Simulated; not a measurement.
# RuN (F-43m): settings compared

One crystal, RuN, is run at these levels: LDA+U, r2SCAN+U; tasks: single point.

Program: an electronic-structure code. These are calculated values, not measurements. Logs are shortened: lines on timing, memory, paths and dates and some standing lists are left out, and cuts for length are marked.

**1. Starting point**

Symmetry: F-43m, No. 216, cubic system. The conventional cell has a = 4.895 Å, b = 4.895 Å, c = 4.895 Å, α = 90.00°, β = 90.00°, γ = 90.00°. Around Ru (site symmetry -43m) lie 4 N at 2.12 Å. Around N (site symmetry -43m) lie 4 Ru at 2.12 Å.

The cell comes from a database or a generator and needn't be the stable form of this composition.

**2. Single point, LDA+U, non-collinear spin, random start**

Input file input.yaml:

```yaml
crystal:
  lattice:
    - [0.0, 2.4474395, 2.4474395]
    - [2.4474395, 0.0, 2.4474395]
    - [2.4474395, 2.4474395, 0.0]
  atoms:
    - { symbol: Ru, position: [0.0, 0.0, 0.0], spin: 0.77, spin_axis: [-0.123, -0.581, -0.49] }
    - { symbol: "N", position: [0.25, 0.25, 0.25] }
hamiltonian:
  xc: lda
  pseudopotentials: { kind: paw }
  hubbard: { sites: [{ species: Ru, l: d, u_eff: 5.0 }] }
magnetization:
  noncollinear: true
  spin_orbit: false
kpoints:
  mp_grid: { grid: [7, 7, 7] }
scf:
  occupations: { method: gaussian, width: 0.05 }
output:
  forces: true
  stress: true
  eigenvalues: true
```

Potentials or basis: built-in PAW.

The run is started by

```
$ dft run input.yaml --threads 2 --pin off --max-ram 5632MiB --backend cpu --events-out ev --progress --plain --runs-dir out
```

The program printed:

```text
Warning: RAYON_NUM_THREADS=2 ignored (pool sized by the plan → 2); use --threads N
Ru: projections on atomic orbitals take those of the free atom [Ar 3d10] 4s2 4p6 4d7 5s1, of charge +0.00 (hamiltonian.pseudopotentials.projection_atoms); the dataset's partial waves leave at most 8.1e-6 of an orbital's norm unspanned inside its sphere
N: projections on atomic orbitals take those of the free atom [He] 2s2 2p3, of charge +0.00 (hamiltonian.pseudopotentials.projection_atoms); the dataset's partial waves leave at most 9.3e-9 of an orbital's norm unspanned inside its sphere
Engine: dft, x86_64-unknown-linux-gnu
Pseudopotentials: kind: paw
Pseudopotential: Ru, paw, valence charge 16, recommended cutoff 420 eV (normal), Ru.paw
Pseudopotential: N, paw, valence charge 5, recommended cutoff 420 eV (normal), N.paw
Functional definition: SPW92
  exchange = slater_x
  correlation = pw_c
davidson cushion auto → off  (block headroom 9 ≥ Hubbard manifold empty extent 3; pin scf.eigensolver.cushion to override)
this run first makes a single point of its starting geometry on two collinear spin channels, or without spin where it has no moments, for its own SCFs to start from. `scf.lower_state_search: off` leaves that single point out
Crystal: 2 atoms, lattice volume = 29.320 Å³
Basis set: ecut = 420 eV, 537 PW (Γ)
Bands: 15, of which v1, the nominal top of the filled ones, is band 11 counted from 1 (10 counted from 0)
Symmetry: 24 space group operations
Space group: F-43m (ITA 216), of the structure as read, at distance tolerance 3.1e-5 Å
Magnetic group: BNS 216.74 (UNI 1576), of the structure as read, at distance tolerance 3.1e-5 Å
k-points: 20 of 343 (time reversal used)
Non-local potential: Ru, projectors of the file, l = 0: 3, l = 1: 2, l = 2: 2, l = 3: 1
Non-local potential: N, projectors of the file, l = 0: 2, l = 1: 2, l = 2: 1
PAW form: soft (Blöchl's): semilocal exchange-correlation on the pseudo side does not see the compensation charge
PAW frozen core: Ru, regenerated for the run's functional, and the local potential with it (the file was generated under x = pbe(κ = 0.804, μ = 0.2195149727645171), c = pbe(β = 0.06672455060314922))
PAW frozen core: N, regenerated for the run's functional, and the local potential with it (the file was generated under x = pbe(κ = 0.804, μ = 0.2195149727645171), c = pbe(β = 0.06672455060314922))
PAW one-centre angular grid: Ru, 590 points (default); XC on 64 Gauss nodes
PAW one-centre angular grid: N, 110 points (default); XC on 64 Gauss nodes
Initial density: superposition of atomic densities (chi_scale 0.1, normalization cell, long waves kept (reshape's long-wave potential 0.00 eV rms))
Starting moments: Σ|m| = 0.77 μB on 1 of 2 sites
Initial wavefunctions: pseudopotential atomic-orbital guess
Functional: x = slater, c = lda
SCF iter   1: F=—  HF=-6125.482097 eV  |F-HF|=—  |Δ(HF+E_count)|=         —  Δρ=4.42e-2 (↑3.68e-2 ↓4.42e-2)  dr2=1.42e0  dr2_m=3.87e-2  M=-0.593 μB ∫|m|=0.673 μB  β_m=0.30  ethr=3.10e-3  ⟨swp⟩=5.7  Hψ=2813  notcnv=0
preconditioner: auto → none  [insulator: Δε(μ)=0.061 eV  Ē_g=9.617 eV  σ=0.050 eV  W_gap=0.57  n_scr=14 (ndim 8)  ℏωp=24.7 eV  f_vac=0.000  D(μ)=2.94/eV (n_scr^D=26)  ε∞_Penn≈7.6]
[... 109 lines left out ...]
SCF 3 converged in 2 iterations: F = -6126.078965 eV  dr2 = 2.09e-10
WARN: this state was not checked for a lower one beside it: the run's test of it (scf.lower_state_search) could not run behind this SCF: none is made under non-collinear spin (noncollinear)
SCF converged after 2 iterations
Magnetization: |M| = 0.0000 μB,  M = (+0.0000, +0.0000, +0.0000) μB
Absolute magnetization: 0.0000 μB (∫|m|, with the PAW one-centre terms)
  site 0: m = (+0.0000, +0.0000, +0.0000) μB, |m| = 0.0000 μB  (R = 0.87 Å)
  site 1: m = (-0.0000, -0.0000, -0.0000) μB, |m| = 0.0000 μB  (R = 0.87 Å)
Free energy (F): -6126.078965 eV
Harris-Foulkes:  -6126.078965 eV  (|F-HF|=1.52e-10)
Internal energy: -6126.077449 eV  (E = F + TS)
E sigma→0 (E₀):  -6126.078207 eV
Entropy (-TS):   -0.001516 eV (-0.758 meV/atom)
Fermi energy:    11.316032 eV
--- Per-component energies (eV) ---
  E_band       = -227.077614
  E_kinetic    = 631.484163
  E_local      = -2052.738573  (includes V_loc(G=0)·N_el)
  E_nonlocal   = 397.302564
  E_hartree    = 678.368795
  E_xc         = -242.715505
  E_vxc        = -306.665913  (∫ρ·V_xc dr)
  E_hubbard    = 4.229756  (on-site DFT+U / exact-exchange correction)
  E_vhub       = -8.832817  (the Hubbard potential's part of the band-sum identity)
  E_paw        = -3458.916787  (= ΣΔE_a)
  E_vpaw       = -244.364140  (= ΣTr[D̂ρ^β])
  E_aug_tail   = -0.000139  (compensation charges beyond the density's cutoff)
  E_ewald      = -2083.743453
  E_core_change = 0.651729  (= ΣΔE_core)
  E_smearing   = -0.001516  (= −TS)
  E_closure    = -0.000000  (closes the sum)
  Σ components = -6126.078965   (vs F -6126.078965, Δ=0.00e0)
--- Hubbard shell moments (per corrected site; Tr N, ν in electrons; μ in μ_B) ---
  shell 0: Tr N=6.9169  μ_S=(+0.0000, +0.0000, +0.0000)  μ_L=(-0.0000, +0.0000, +0.0000)  μ=(+0.0000, +0.0000, +0.0000)  ν=0.0000 along (+0.160, +0.755, +0.636)
--- Forces (eV/Å), atoms counted from 1 ---
  atom   1  Ru    -0.00000017     0.00000001    -0.00000018
  atom   2  N      0.00000007     0.00000003     0.00000011
  max |Σ_I F_I| component: 1.07e-7 eV/Å
--- Stress (GPa, compression-positive) ---
      -42.715909      -0.000002      -0.000001
       -0.000001     -42.715909      -0.000001
       -0.000001      -0.000001     -42.715909
  P = ⅓ Tr σ = -42.7159 GPa (-427.159 kbar)
--- Band table (eV; the first three rows and the last of 343) ---
  k-point 0: bands = ["-60.8905", "-60.8904", "-30.8964", "-30.8964", "-30.8964", "-30.8964", "-30.8964", "-30.8964", "-3.3860", "-3.3860", "6.2321", "6.2321", "6.2321", "6.2321", "6.2321", "6.2321", "8.4275", "8.4275", "8.4275", "8.4275", "12.7630", "12.7630", "15.0254", "15.0254", "15.0254", "15.0255", "15.0255", "15.0255", "24.9487", "24.9487"]
  k-point 1: bands = ["-60.8893", "-60.8893", "-30.9127", "-30.9127", "-30.8989", "-30.8989", "-30.8989", "-30.8989", "-3.2519", "-3.2519", "6.0937", "6.0937", "6.3076", "6.3076", "6.3076", "6.3076", "8.4353", "8.4353", "8.4353", "8.4353", "13.3597", "13.3597", "14.6251", "14.6251", "14.8780", "14.8780", "14.8780", "14.8780", "23.0592", "23.0592"]
  k-point 2: bands = ["-60.8869", "-60.8868", "-30.9492", "-30.9492", "-30.9044", "-30.9044", "-30.9044", "-30.9044", "-2.9593", "-2.9593", "6.0703", "6.0703", "6.3716", "6.3716", "6.3716", "6.3716", "8.6796", "8.6796", "8.6796", "8.6796", "12.6567", "12.6567", "14.3723", "14.3723", "14.3723", "14.3723", "15.6562", "15.6562", "20.6947", "20.6947"]
  k-point 342: bands = ["-60.8893", "-60.8893", "-30.9127", "-30.9127", "-30.8989", "-30.8989", "-30.8989", "-30.8989", "-3.2519", "-3.2519", "6.0937", "6.0937", "6.3076", "6.3076", "6.3076", "6.3076", "8.4353", "8.4353", "8.4353", "8.4353", "13.3597", "13.3597", "14.6251", "14.6251", "14.8780", "14.8780", "14.8780", "14.8780", "23.0592", "23.0592"]
Occupation matrices written to <dir>
```

occupation_matrices:

```text
# The occupation matrices of the corrected shells as a run of the program 0.0.0 ended. An entry of
[... 31 lines left out ...]
      - [[-7.168420452484832e-14, -8.884687312563066e-13], [-2.9782966353030665e-12, -5.946411060050877e-13], [-3.7907232969334186e-13, -2.672583846860378e-12], [-1.3050109382908487e-12, 1.498681066606006e-12], [1.8847867368717018e-7, 8.902935748783329e-7], [-3.347440601828521e-9, -1.3795172683762728e-10], [-5.894796927468458e-11, -3.567359085902722e-10], [8.281447633499889e-10, -5.01919681636805e-10], [1.3698824044087176e-10, -1.3134433846068032e-11], [0.5202996539088842, 0.0]]
```

Run time: 70 s. Hardware: 2 threads of Intel Xeon Platinum 8375C at 2.90GHz (Ice Lake), shared host; peak memory 0.7 GiB.

What came out:

- Free energy: -6126.0790 eV
- Pressure: -42.7 GPa
- Band gap on the k mesh: none (metal or under the smearing width)
- Net moment: 0.00 μB per cell
- Absolute moment: 0.00 μB per cell

Levels at points of the mesh, in eV from the Fermi level:
```tsv
k point	band 17	band 18	band 19	band 20	band 21	band 22	band 23	band 24
(0.00, 0.00, 0.00)	-2.89	-2.89	-2.89	-2.89	1.45	1.45	3.71	3.71
```

Moments on the atoms (μB; x, y, z):
```
Ru  0.00 0.00 0.00
N   0.00 0.00 0.00
```

Caveat: the magnetic or orbital state may not be the lowest; the pressure on the cell as given is tens of GPa; the pressure holds a Pulay correction of +0.4 GPa for the finite cutoff; the PAW data sets come from PBE, with cores solved anew for the run's functional, which leaves a small shift of forces and pressure; the starting moments weren't kept. The state reached can hang on the start; a lower one may exist.

**3. Single point, r2SCAN+U, collinear spin, random start**

Input file input.yaml:

```yaml
crystal:
  lattice:
    - [0.0, 2.4474395, 2.4474395]
    - [2.4474395, 0.0, 2.4474395]
    - [2.4474395, 2.4474395, 0.0]
  atoms:
    - { symbol: Ru, position: [0.0, 0.0, 0.0], spin: -0.07 }
    - { symbol: "N", position: [0.25, 0.25, 0.25] }
hamiltonian:
  xc: r2scan
  pseudopotentials: { kind: paw }
  hubbard: { sites: [{ species: Ru, l: d, u_eff: 2.0 }] }
magnetization:
  spin_polarized: true
kpoints:
  mp_grid: { grid: [7, 7, 7] }
scf:
  occupations: { method: gaussian, width: 0.05 }
output:
  forces: true
  stress: true
  eigenvalues: true
```

Potentials or basis: built-in PAW.

The run is started by

```
$ dft run input.yaml --threads 2 --pin off --max-ram 5632MiB --backend cpu --events-out ev --progress --plain --runs-dir out
```

Wall time 6.2 s (2 threads of Intel Xeon Platinum 8375C at 2.90GHz (Ice Lake), shared host); peak memory 0.44 GiB.

Results (log left out):

| Item | Value |
| --- | --- |
| Free energy | -6272.4411 eV |
| Pressure | -37.6 GPa |
| Band gap on the k mesh | none (metal or under the smearing width) |
| Net moment | -0.04 μB per cell |
| Absolute moment | 0.06 μB per cell |
| Site moments | Ru -0.04; N +0.01 μB |

Levels at points of the mesh, in eV from the Fermi level:
Spin up:
| k point | band 8 | band 9 | band 10 | band 11 | band 12 | band 13 |
| --- | --- | --- | --- | --- | --- | --- |
| (0.00, 0.00, 0.00) | -5.53 | -2.13 | -2.13 | 1.44 | 3.72 | 3.72 |
Spin down:
```csv
k point,band 6,band 7,band 8,band 9,band 10,band 11,band 12,band 13,band 14,band 15
"(0.00, 0.00, 0.00)",-5.57,-5.57,-5.57,-2.14,-2.14,1.42,3.67,3.67,3.67,14.11
```

Eigenvalues of the final occupation matrices:
| site | spin | trace | eigenvalues |
| --- | --- | --- | --- |
| site 1 | 1 | 3.42 | 0.52 0.52 0.52 0.92 0.92 |
| site 1 | 2 | 3.46 | 0.54 0.54 0.54 0.92 0.92 |

Caveat: the magnetic or orbital state may not be the lowest; the pressure on the cell as given is tens of GPa; the PAW data sets come from PBE, with cores solved anew for the run's functional, which leaves a small shift of forces and pressure. The state reached can hang on the start; a lower one may exist.

(Part 1 of 2 ends here.)
